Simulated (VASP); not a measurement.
Input of a VASP 6.6.1 run:

File INCAR:

```
PREC     = Accurate       # precision mode
ENCUT    = 500            # plane-wave cutoff, eV
EDIFF    = 1E-6           # SCF threshold, eV
ISMEAR   = 0              # smearing method
SIGMA    = 0.01           # smearing width, eV
LREAL    = F              # projectors in reciprocal space
LASPH    = T              # aspherical terms in the spheres
NELM     = 120            # most SCF steps
ALGO     = Normal         # electronic algorithm
ISIF     = 2              # what is computed and relaxed
LWAVE    = F              # write WAVECAR
LCHARG   = F              # write CHGCAR
GGA      = PE             # functional
NBANDS   = 26             # bands
GGA_COMPAT= F
```

File KPOINTS:

```
regular mesh
0
Gamma
  4 4 3
```

Contents of POSCAR:

```
CdSe
1.0
    4.3908445649      0.0000000000      0.0000000000
   -2.1954222824      3.8025829373      0.0000000000
    0.0000000000      0.0000000000      7.1414589445
Cd Se
2 2
Direct
    0.3333333333      0.6666666667      0.0044889535
    0.6666666667      0.3333333333      0.5044889535
    0.3333333333      0.6666666667      0.3805110465
    0.6666666667      0.3333333333      0.8805110465
```

Potentials or basis: VASP PAW PBE potentials, release 64 (Cd, Se).

Launch:

```console
$ cat potpaw_PBE.64/Cd/POTCAR potpaw_PBE.64/Se/POTCAR > POTCAR
$ mpirun -np 1 vasp_std > vasp.out
```

Task: Predict the pressure.

Result: 0.2 GPa.

Task: Estimate the band gap on the k mesh.

Result: 0.53 eV.

Caveat: semilocal functionals underestimate gaps, and a narrow one can read as zero.

**What was measured.**

A printed reference work, data compilation reports, for a bulk crystal of CdSe at 2 K: band gap 1.841 eV.

Against the measured gap of CdSe, 1.841 eV (2 K; a printed reference work, data compilation), the calculated 0.53 eV is off by -1.31 eV. So large a miss can be the level of theory's own, or it may mean another phase, state or a wrong row. Spin-orbit coupling on Cd, Se is left out. The value is that of PBE, without temperature or zero-point motion. Semilocal functionals fall short of measured gaps as a rule.

Cost: the PBE single point behind this (4 atoms in its input) needed 53 s on one MPI rank of Intel Xeon 8259CL. The host was shared with other jobs, which can slow a run.
